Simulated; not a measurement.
**The gap of SnO2 (Pnnm): a ladder of methods and an error budget**

Aim: a best estimate of the quasiparticle gap of SnO2 (Pnnm), with each correction and its cost laid out.

Method: density functionals, hybrids, G0W0, plane waves, PAW.

## (1) The structure

The structure is orthorhombic, space group Pnnm (No. 58). The conventional cell has a = 4.788 Å, b = 4.867 Å, c = 3.241 Å, α = 90.00°, β = 90.00°, γ = 90.00°. Nearest to Sn lie 6 O at 2.09 to 2.10 Å. Nearest to O lie 3 Sn at 2.09 to 2.10 Å. Farther neighbours and most contacts between anions are not listed.

The cell and positions are those that the Materials Project relaxed with its own functionals (PBE, PBE+U or r2SCAN), kept fixed. This is not the form that SnO2 usually takes at ambient conditions. At the settings of the band run the largest force is still 0.07 eV/Å. The default PAW set here is soft_2. Its files were made with PBE.

## (2) PBE bands

The cheap functional maps the bands first; the places of the edges decide which points the dearer methods must see.

This step: DFT, PBE, plane waves, PAW.

Contents of input.yaml:

```yaml
crystal:
  lattice:
    - [4.788004, 0.0, 0.0]
    - [0.0, 4.866582, 0.0]
    - [0.0, 0.0, 3.240898]
  atoms:
    - { symbol: Sn, position: [0.5, 0.5, 0.5] }
    - { symbol: Sn, position: [0.0, 0.0, 0.0] }
    - { symbol: O, position: [0.291855, 0.321042, 0.0] }
    - { symbol: O, position: [0.791855, 0.178958, 0.5] }
    - { symbol: O, position: [0.208145, 0.821042, 0.5] }
    - { symbol: O, position: [0.708145, 0.678958, 0.0] }
kpoints:
  mp_grid: { grid: [6, 6, 8] }
  band_path:
    path:
      - [[0.0, 0.0, 0.0], [0.5, 0.0, 0.0], [0.5, 0.5, 0.0], [0.0, 0.5, 0.0], [0.0, 0.0, 0.0], [0.0, 0.0, 0.5], [0.5, 0.0, 0.5], [0.5, 0.5, 0.5], [0.0, 0.5, 0.5], [0.0, 0.0, 0.5]]
      - [[0.5, 0.0, 0.0], [0.5, 0.0, 0.5]]
      - [[0.0, 0.5, 0.0], [0.0, 0.5, 0.5]]
      - [[0.5, 0.5, 0.0], [0.5, 0.5, 0.5]]
    npoints: 10
hamiltonian:
  xc: pbe
scf:
  occupations: { method: fermi_dirac, width: 0.02 }
  n_extra_bands: 6
output:
  forces: true
  stress: true
  eigenvalues: true
  write_density: true
  write_potential: true
  elf: true
  volumetric_format: npy
```

Run with:

```sh
$ dft run input.yaml --threads 3 --pin off --max-ram 64512MiB --backend cuda --events-out ev --progress --plain --runs-dir out --devices 1 --max-vram 24GiB  # rebuilt from the run's record
```

Numbers of over 12 decimals in the logs are rounded to 6 here.

What it wrote:

```text
scf.n_extra_bands = 6 over 26 filled bands (N_el = 52.0): the run solves 32 bands
GPUs: using 1 of 1 available (devices: 1).
Engine: dft, x86_64-unknown-linux-gnu
Pseudopotentials: kind: paw
Pseudopotential: Sn, paw, valence charge 14, recommended cutoff 420 eV (normal), Sn.paw
Pseudopotential: O, paw, valence charge 6, recommended cutoff 420 eV (normal), O.paw
Functional definition: PBE
  parameter kappa = 0.804
  parameter beta = 0.066725
  exchange = pbe_x(kappa = kappa, mu = beta*pi^2/3)
  correlation = pbe_c(beta = beta)
device memory: the entry about to start is reckoned to put 3.4 GiB on a device that reports 74.6 GiB free (of which the cap on the GPU budget leaves the run 24.0 GiB)
GPU FFT provider: cuFFT
GPU libraries: cuBLAS 13.8.2, cuFFT 12.4.0, cuSOLVER 12.3.4
Crystal: 6 atoms, lattice volume = 75.517 Å³
Basis set: ecut = 420 eV, 1479 PW (Γ), exchange–correlation on 72×72×48 points (8 copies of the dense FFT grid, shifted against one another)
Bands: 32, of which v1, the nominal top of the filled ones, is band 26 counted from 1 (25 counted from 0)
Symmetry: 8 space group operations
Space group: Pnnm (ITA 58), of the structure as read, at distance tolerance 4.2e-5 Å
k-points: 80 of 288
Non-local potential: Sn, projectors of the file, l = 0: 2, l = 1: 2, l = 2: 2, l = 3: 2
Non-local potential: O, projectors of the file, l = 0: 2, l = 1: 2, l = 2: 1
PAW form: soft (Blöchl's): semilocal exchange-correlation on the pseudo side does not see the compensation charge
PAW one-centre angular grid: Sn, 590 points (default); XC on 64 Gauss nodes
PAW one-centre angular grid: O, 110 points (default); XC on 64 Gauss nodes
Initial density: superposition of atomic densities (neutral atoms: chi_scale 0, normalization atom), corrected by the library's trained network
Initial wavefunctions: pseudopotential atomic-orbital guess
GPU buffer pool allocated for 31104 grid points (all kernels)
GPU transforms: local potential and band sums: pruned to the plane-wave sphere, on 36×36×24
Functional: x = pbe(κ = 0.804, μ = 0.219515), c = pbe(β = 0.066725)
SCF iter   1: F=—  HF=-14317.954227 eV  |F-HF|=—  |Δ(HF+E_count)|=         —  Δρ=1.33e-3  dr2=6.06e-4  ethr=1.77e-3  ⟨swp⟩=6.7  Hψ=11518  notcnv=0
preconditioner: auto → Resta (q_TF=auto, 2.564 Å⁻¹)  ε∞=3.6  [insulator: Δε(μ)=0.810 eV  Ē_g=19.221 eV  σ=0.020 eV  W_gap=1.00  n_scr=18 (ndim 8)  ℏωp=30.8 eV  f_vac=0.031  D(μ)=0.00/eV (n_scr^D=0)  ε∞_Penn≈3.6]
SCF iter   2: F=—  HF=-14317.955247 eV  |F-HF|=—  |Δ(HF+E_count)|=   1.02e-3  Δρ=6.45e-4  dr2=1.26e-4  ethr=1.17e-6  ⟨swp⟩=2.4  Hψ=5615  notcnv=0  defer=97
SCF iter   3: F=—  HF=-14317.955618 eV  |F-HF|=—  |Δ(HF+E_count)|=   3.71e-4  Δρ=2.69e-4  dr2=3.37e-5  ethr=2.42e-7  ⟨swp⟩=2.8  Hψ=4605  notcnv=0  defer=97
SCF iter   4: F=—  HF=-14317.955799 eV  |F-HF|=—  |Δ(HF+E_count)|=   1.81e-4  Δρ=4.19e-5  dr2=1.13e-6  ethr=6.48e-8  ⟨swp⟩=2.0  Hψ=3515  notcnv=0  defer=97
iter 5 did not close the SCF: its close was put off for the readings that it lacked (scf_convergence_deferred on its scf_iter line)
SCF iter   5: F=-14317.955801 eV  HF=-14317.955801 eV  |F-HF|=5.86e-8  |Δ(HF+E_count)|=   1.70e-6  Δρ=1.21e-5  dr2=8.18e-8  ethr=2.18e-9  ⟨swp⟩=2.6  Hψ=4528  notcnv=0  defer=97
SCF iter   6: F=-14317.955801 eV  HF=-14317.955801 eV  |F-HF|=6.51e-9  |Δ(HF+E_count)|=   8.27e-8  Δρ=4.15e-6  dr2=8.96e-9  ethr=1.57e-10  ⟨swp⟩=10.5  Hψ=18497  notcnv=0
SCF 1 converged in 6 iterations: F = -14317.955801 eV  dr2 = 8.96e-9
[...]
device memory: the entry about to start is reckoned to put 3.1 GiB on a device that reports 68.0 GiB free (of which the cap on the GPU budget leaves the run 24.0 GiB)
NSCF: frozen V_eff on 124 k-points, pencils in batches of 32, up to order 144
SCF converged after 6 iterations
Free energy (F): -14317.955801 eV
Harris-Foulkes:  -14317.955801 eV  (|F-HF|=6.51e-9)
Internal energy: -14317.955801 eV  (E = F + TS)
E sigma→0 (E₀):  -14317.955801 eV
Fermi energy:    9.041129 eV
--- Per-component energies (eV) ---
  E_band       = -154.921609
  E_kinetic    = 1077.547198
  E_local      = -2955.257541  (includes V_loc(G=0)·N_el)
  E_nonlocal   = 133.751493
  E_hartree    = 1519.776075
  E_xc         = -1053.178035
  E_vxc        = -561.558813  (∫ρ·V_xc dr)
  E_paw        = -8928.141815  (= ΣΔE_a)
  E_vpaw       = -888.966328  (= ΣTr[D̂ρ^β])
  E_aug_tail   = 0.009899  (compensation charges beyond the density's cutoff)
  E_ewald      = -4112.463075
  E_smearing   = -0.000000  (= −TS)
  E_closure    = 0.000000  (closes the sum)
  Σ components = -14317.955801   (vs F -14317.955801, Δ=0.00e0)
--- Forces (eV/Å), atoms counted from 1 ---
  atom   1  Sn     0.00000000     0.00000000     0.00000000
  atom   2  Sn     0.00000000     0.00000000     0.00000000
  atom   3  O      0.06022411    -0.03873746     0.00000000
  atom   4  O      0.06022411     0.03873746     0.00000000
  atom   5  O     -0.06022411    -0.03873746     0.00000000
  atom   6  O     -0.06022411     0.03873746     0.00000000
  max |Σ_I F_I| component: 0.00e0 eV/Å
--- Stress (GPa, compression-positive) ---
       -0.341206       0.000000       0.000000
        0.000000      -0.534849       0.000000
        0.000000       0.000000      -0.766189
  P = ⅓ Tr σ = -0.5474 GPa (-5.474 kbar)
--- Band table (eV; the first three rows and the last of 80) ---
  k-point 0: bands = [... 22 lower, 7.5086, 8.0185, 8.0250, 8.6333, 9.4400, 14.3870, 14.7331, 14.8896, ... 2 higher]
  k-point 1: bands = [... 22 lower, 6.9894, 8.0312, 8.0558, 8.5690, 10.4097, 14.6642, 15.3536, 15.5054, ... 2 higher]
  k-point 2: bands = [... 22 lower, 6.2253, 7.9135, 7.9852, 8.2537, 11.9766, 15.0504, 16.7383, 16.8515, ... 2 higher]
  k-point 79: bands = [... 22 lower, 7.8079, 7.8079, 7.9776, 7.9776, 13.0738, 13.0738, 17.3416, 17.3416, ... 2 higher]
```

It took 10 s on 1 × NVIDIA H100 80GB HBM3 (shared by 3 runs) with 3 threads of AMD EPYC 7R13 (Zen 3), shared host; peak memory 1 GiB.

This step gave:

* pressure: -0.5474 GPa
* filled bands: 26
* gap: 0.8013 eV
* valence top at: k = (0.050, 0.000, 0.000)
* conduction bottom at: Γ
* least direct gap: 0.8067 eV

The gap is indirect, with the least direct gap 0.005 eV higher.

The electronic bands at the labelled points (eV, zero at the top of the highest nominally filled band):

| point | band 23 | band 24 | band 25 | band 26 | band 27 | band 28 | band 29 | band 30 |
| --- | --- | --- | --- | --- | --- | --- | --- | --- |
| Γ | -1.13 | -0.62 | -0.61 | -0.01 | 0.80 | 5.75 | 6.09 | 6.25 |
| halfway | -1.12 | -1.12 | -0.58 | -0.12 | 2.06 | 5.19 | 6.33 | 6.50 |
| X | -1.11 | -1.11 | -0.43 | -0.43 | 3.86 | 3.86 | 6.68 | 6.68 |
| halfway | -1.17 | -1.17 | -0.59 | -0.59 | 4.11 | 4.11 | 6.94 | 6.94 |
| S | -1.23 | -1.23 | -0.73 | -0.73 | 4.35 | 4.35 | 7.21 | 7.21 |
| halfway | -1.16 | -1.16 | -0.64 | -0.64 | 4.18 | 4.18 | 7.19 | 7.19 |
| Y | -1.09 | -1.09 | -0.55 | -0.55 | 4.02 | 4.02 | 7.12 | 7.12 |
| halfway | -1.14 | -1.09 | -0.59 | -0.31 | 2.14 | 5.30 | 6.56 | 6.68 |
| Γ | -1.13 | -0.62 | -0.61 | -0.01 | 0.80 | 5.75 | 6.09 | 6.25 |
| halfway | -2.41 | -0.73 | -0.65 | -0.39 | 3.34 | 6.41 | 8.10 | 8.21 |
| Z | -1.43 | -1.43 | -1.04 | -1.04 | 5.65 | 5.65 | 9.43 | 9.43 |
| halfway | -1.31 | -1.31 | -0.85 | -0.85 | 5.77 | 5.77 | 8.52 | 8.52 |
| U | -0.82 | -0.82 | -0.71 | -0.71 | 5.94 | 5.94 | 7.80 | 7.80 |
| halfway | -0.99 | -0.99 | -0.72 | -0.72 | 5.05 | 5.05 | 8.44 | 8.44 |
| R | -0.83 | -0.83 | -0.66 | -0.66 | 4.44 | 4.44 | 8.70 | 8.70 |
| halfway | -0.94 | -0.94 | -0.77 | -0.77 | 4.97 | 4.97 | 8.34 | 8.34 |
| T | -1.02 | -1.02 | -0.60 | -0.60 | 5.85 | 5.85 | 7.57 | 7.57 |
| halfway | -1.21 | -1.21 | -1.00 | -1.00 | 5.72 | 5.72 | 8.37 | 8.37 |
| Z | -1.43 | -1.43 | -1.04 | -1.04 | 5.65 | 5.65 | 9.43 | 9.43 |
| jump to X | -1.11 | -1.11 | -0.43 | -0.43 | 3.86 | 3.86 | 6.68 | 6.68 |
| halfway | -1.23 | -1.23 | -0.57 | -0.57 | 5.00 | 5.00 | 8.44 | 8.44 |
| U | -0.82 | -0.82 | -0.71 | -0.71 | 5.94 | 5.94 | 7.80 | 7.80 |
| jump to Y | -1.09 | -1.09 | -0.55 | -0.55 | 4.02 | 4.02 | 7.12 | 7.12 |
| halfway | -1.22 | -1.22 | -0.74 | -0.74 | 5.05 | 5.05 | 8.44 | 8.44 |
| T | -1.02 | -1.02 | -0.60 | -0.60 | 5.85 | 5.85 | 7.57 | 7.57 |
| jump to S | -1.23 | -1.23 | -0.73 | -0.73 | 4.35 | 4.35 | 7.21 | 7.21 |

ELF in the ab plane at fractional z = 0.000, with atoms of Sn and O within 0.2 Å of it. It is the smooth field of the valence electrons, not physical close to the nuclei.

Ten even steps from '_' (0.00) to '@' (0.85), each cell a mean:
```
____::..________..::::::..__
..::::..______::**##**--::..
::::..______..**@@@@@@%%==::
....________::##@@%%**@@##--
____________..**@@**++@@@@==
______........--##%%@@@@%%==
__..++##**==....==##%%%%++..
__++%%@@@@%%++....::==--..__
..**@@%%**%%%%--____________
..**@@##==%%@@++..__________
..--##@@@@@@@@==________....
::::--##%%%%**::______..::::
__..::::====::______..::::__
____::....__________..::..__
```
Columns run along a (4.8 Å), rows up along b (4.9 Å). Atoms in or near the plane, at fractional coordinates: Sn at (0.00, 0.00), O at (0.29, 0.32), O at (0.71, 0.68).

Valence density in the ab plane at fractional z = 0.000, with atoms of Sn and O within 0.2 Å of it. It is the smooth field of the valence electrons, not physical close to the nuclei.

Values in e/Å³, 14 rows by 14 columns, each cell a mean:
```
11  5  1  0  0  0  0  0  0  0  0  1  3  8
 3  2  1  0  0  0  0  0  0  0  1  1  1  2
 1  0  0  0  0  0  0  0  1  2  2  1  1  1
 0  0  0  0  0  0  0  0  2  5  6  3  1  0
 0  0  0  0  0  0  0  0  2  6  7  4  1  0
 0  0  0  0  0  0  0  0  1  3  4  2  1  0
 0  0  0  0  0  0  0  0  0  1  1  0  0  0
 0  0  1  2  2  1  0  0  0  0  0  0  0  0
 0  0  1  5  6  3  1  0  0  0  0  0  0  0
 0  0  2  5  7  4  1  0  0  0  0  0  0  0
 0  0  1  3  4  2  1  0  0  0  0  0  0  0
 2  1  1  1  1  1  0  0  0  0  0  0  1  1
 7  4  1  0  0  0  0  0  0  0  0  0  2  5
15  7  2  0  0  0  0  0  0  0  0  1  3 11
```
Columns run along a (4.8 Å), rows up along b (4.9 Å). Atoms in or near the plane, at fractional coordinates: Sn at (0.00, 0.00), O at (0.29, 0.32), O at (0.71, 0.68).

## (3) LDA

Another semilocal functional, at almost no cost, to see the spread among them.

This step: DFT, LDA, plane waves, PAW.

Contents of input.yaml:

```yaml
crystal:
  lattice:
    - [4.788004, 0.0, 0.0]
    - [0.0, 4.866582, 0.0]
    - [0.0, 0.0, 3.240898]
  atoms:
    - { symbol: Sn, position: [0.5, 0.5, 0.5] }
    - { symbol: Sn, position: [0.0, 0.0, 0.0] }
    - { symbol: O, position: [0.291855, 0.321042, 0.0] }
    - { symbol: O, position: [0.791855, 0.178958, 0.5] }
    - { symbol: O, position: [0.208145, 0.821042, 0.5] }
    - { symbol: O, position: [0.708145, 0.678958, 0.0] }
kpoints:
  mp_grid: { grid: [6, 6, 8] }
  band_path:
    path:
      - [0.0, 0.0, 0.0]
      - [0.5, 0.0, 0.0]
      - [0.5, 0.5, 0.0]
      - [0.0, 0.5, 0.0]
      - [0.0, 0.0, 0.5]
      - [0.5, 0.0, 0.5]
      - [0.5, 0.5, 0.5]
      - [0.0, 0.5, 0.5]
      - [0.05, 0.0, 0.0]
    npoints: 1
hamiltonian:
  xc: lda
scf:
  occupations: { method: fixed }
  n_extra_bands: 6
output:
  forces: true
  stress: true
  eigenvalues: true
```

What it wrote:

```text
[...]
GPUs: using 1 of 1 available (devices: 1).
[...]
GPU FFT provider: cuFFT
GPU libraries: cuBLAS 13.8.2, cuFFT 12.4.0, cuSOLVER 12.3.4
Crystal: 6 atoms, lattice volume = 75.517 Å³
Basis set: ecut = 420 eV, 1479 PW (Γ)
Bands: 32, of which v1, the nominal top of the filled ones, is band 26 counted from 1 (25 counted from 0)
Symmetry: 8 space group operations
[...]
k-point 0: bands = [... 22 lower, 7.1022, 7.6260, 7.6325, 8.2504, 8.9332, 13.7701, 14.1156, 14.2681, ... 2 higher]
  k-point 1: bands = [... 22 lower, 6.5687, 7.6401, 7.6644, 8.1936, 9.9056, 14.0535, 14.7409, 14.8889, ... 2 higher]
  k-point 2: bands = [... 22 lower, 5.7851, 7.5231, 7.5945, 7.8690, 11.4600, 14.4483, 16.1238, 16.2336, ... 2 higher]
  k-point 79: bands = [... 22 lower, 7.4118, 7.4118, 7.5967, 7.5967, 12.4863, 12.4863, 16.6856, 16.6856, ... 2 higher]
[key lines of the parts left out:]
SCF converged after 7 iterations
Free energy (F): -13980.185708 eV
Fermi energy:    8.250439 eV
P = ⅓ Tr σ = -11.2172 GPa (-112.172 kbar)
```

Run time: 5.2 s. Hardware: 1 × NVIDIA H100 80GB HBM3 (shared by 3 runs) with 3 threads; peak memory 0.98 GiB.

Numbers from this step:

| Quantity | Value |
| --- | --- |
| pressure | -11.22 GPa |
| gap | 0.6736 eV |
| valence top at | k = (0.050, 0.000, 0.000) |
| conduction bottom at | Γ |
| least direct gap | 0.6827 eV |

The gap stands −0.13 eV against PBE.

## (4) PBE+SOC

Spin-orbit coupling can split or shift the edges; a non-collinear run measures by how much.

This step: DFT, PBE with spin-orbit coupling, plane waves, PAW.

input.yaml: that of step 3 with these lines changed.

```diff
@@ -27,6 +27,9 @@
 hamiltonian:
-  xc: lda
+  xc: pbe
 scf:
-  occupations: { method: fixed }
-  n_extra_bands: 6
+  occupations: { method: fermi_dirac, width: 0.02 }
+  n_extra_bands: 12
+magnetization:
+  noncollinear: true
+  spin_orbit: true
 output:
```

What it wrote:

```text
[...]
GPUs: using 1 of 1 available (devices: 1).
[...]
non-collinear run that drives no moment, with spin-orbit: no starting moment large enough to seed its density (crystal.atoms[].spin), no starting occupations that ask for one, no magnetisation constraint and no magnetic field, so the semilocal B_xc is pinned to zero
[...]
k-point 1: bands = [... 48 lower, 8.0561, 8.0561, 8.5660, 8.5660, 10.4107, 10.4107, 14.6669, 14.6669, ... 8 higher]
  k-point 2: bands = [... 48 lower, 7.9827, 7.9827, 8.2507, 8.2507, 11.9769, 11.9769, 15.0520, 15.0520, ... 8 higher]
  k-point 79: bands = [... 48 lower, 7.9749, 7.9749, 7.9749, 7.9749, 13.0712, 13.0712, 13.0712, 13.0712, ... 8 higher]
[key lines of the parts left out:]
SCF converged after 8 iterations
Magnetization: |M| = 0.0000 μB,  M = (+0.0000, +0.0000, +0.0000) μB
Free energy (F): -14322.216308 eV
Fermi energy:    9.040954 eV
P = ⅓ Tr σ = -0.5884 GPa (-5.884 kbar)
```

Elapsed: 9.3 s, on 1 × NVIDIA H100 80GB HBM3 (shared by 3 runs) with 3 threads; peak memory 0.99 GiB; 13 s of CPU time.

Numbers from this step:

| Property | Result |
| --- | --- |
| pressure | -0.5884 GPa |
| gap | 0.8065 eV |
| valence top at | k = (0.050, 0.000, 0.000) |
| conduction bottom at | Γ |
| least direct gap | 0.8117 eV |

The gap stands +0.01 eV against PBE.

## (5) r2SCAN

r2SCAN sits between gradient functionals and hybrids in what it does to gaps, at little more than semilocal cost.

This step: DFT, r2SCAN, plane waves, PAW.

input.yaml: that of step 4 with these lines changed.

```diff
@@ -27,9 +27,6 @@
 hamiltonian:
-  xc: pbe
+  xc: r2scan
 scf:
-  occupations: { method: fermi_dirac, width: 0.02 }
-  n_extra_bands: 12
-magnetization:
-  noncollinear: true
-  spin_orbit: true
+  occupations: { method: fixed }
+  n_extra_bands: 6
 output:
```

What it wrote:

```text
[...]
GPUs: using 1 of 1 available (devices: 1).
[...]
GPU FFT provider: cuFFT
GPU libraries: cuBLAS 13.8.2, cuFFT 12.4.0, cuSOLVER 12.3.4
Crystal: 6 atoms, lattice volume = 75.517 Å³
Basis set: ecut = 500 eV, 1931 PW (Γ), exchange–correlation on 144×144×96 points (64 copies of the dense FFT grid, shifted against one another)
[...]
k-point 0: bands = [... 22 lower, 7.1072, 7.5804, 7.5891, 8.2173, 9.6162, 14.6662, 15.0488, 15.2078, ... 2 higher]
  k-point 1: bands = [... 22 lower, 6.5857, 7.5949, 7.6220, 8.1277, 10.5661, 14.9667, 15.6846, 15.8394, ... 2 higher]
  k-point 2: bands = [... 22 lower, 5.7991, 7.4701, 7.5466, 7.8024, 12.1808, 15.4010, 17.1229, 17.2395, ... 2 higher]
  k-point 79: bands = [... 22 lower, 7.3633, 7.3633, 7.5122, 7.5122, 13.3871, 13.3871, 17.6815, 17.6815, ... 2 higher]
[key lines of the parts left out:]
SCF converged after 7 iterations
Free energy (F): -14352.329593 eV
Fermi energy:    8.217308 eV
P = ⅓ Tr σ = -8.1932 GPa (-81.932 kbar)
```

Run time: 5.3 s. Hardware: 1 × NVIDIA H100 80GB HBM3 (shared by 3 runs) with 3 threads; peak memory 1 GiB; 6.2 s of CPU time.

This step gave:

```yaml
pressure: -8.193 GPa
gap: 1.399 eV
valence_top_at: Γ
conduction_bottom_at: Γ
least_direct_gap: 1.399 eV
```

The gap stands +0.60 eV against PBE.

## (6) HSE06

HSE06 mixes in a quarter of exact exchange at short range. Exchange couples all pairs of k points, which makes a full band path dear, so levels are read on the mesh and at chosen points.

This step: DFT, HSE06, plane waves, PAW.

input.yaml: that of step 5 with these lines changed.

```diff
@@ -13,3 +13,3 @@
 kpoints:
-  mp_grid: { grid: [6, 6, 8] }
+  mp_grid: { grid: [4, 4, 4] }
   band_path:
@@ -27,3 +27,3 @@
 hamiltonian:
-  xc: r2scan
+  xc: hse06
 scf:
@@ -35 +35,5 @@
   eigenvalues: true
+  write_density: true
+  write_potential: true
+  elf: true
+  volumetric_format: npy
```

What it wrote:

```text
[...]
--- Band table (eV; the first three rows and the last of 27) ---
  k-point 0: bands = [... 22 lower, 6.4020, 6.7547, 6.7718, 7.3380, 9.7648, 15.0713, 15.2455, 15.4178, ... 2 higher]
  k-point 1: bands = [... 22 lower, 5.0349, 6.6176, 6.7106, 6.8944, 12.4377, 15.8869, 17.4111, 17.5425, ... 2 higher]
  k-point 2: bands = [... 22 lower, 5.7776, 5.7776, 6.1891, 6.1891, 15.0448, 15.0448, 18.7980, 18.7980, ... 2 higher]
  k-point 26: bands = [... 22 lower, 6.4863, 6.4863, 6.5841, 6.5841, 13.6634, 13.6634, 17.9517, 17.9517, ... 2 higher]
[key lines of the parts left out:]
Free energy (F): -14325.403753 eV
Fermi energy:    7.338012 eV
P = ⅓ Tr σ = -9.6187 GPa (-96.187 kbar)
```

The job ended after 36 s (1 × NVIDIA H100 80GB HBM3 (shared by 3 runs) with 3 threads; peak memory 2.2 GiB; 52 s of CPU time).

Numbers from this step:

```yaml
gap: 2.427 eV
valence_top_at: Γ
conduction_bottom_at: Γ
least_direct_gap: 2.427 eV
```

The gap stands +1.63 eV against PBE.

(Part 1 of 3 ends here.)

[Paths, hosts, dates, memory and timing lines, banners, echoed tables and standing remarks are left out of the program output.]

[Logs are printed without paths, hosts, clocks, repeated set-up lines and the standing remarks that a program may print on its own settings, such as how far it seeks lower states.]

[Runs of the session that timed out or met a known fault of the program may be left out.]

[Cells called generated may have been cut or substituted from an entry of the Crystallography Open Database or the Materials Project.]

[Hosts, paths, dates, database ids (printed as entryN), source tags and the programs' standing remarks are cut or masked in the printed files.]
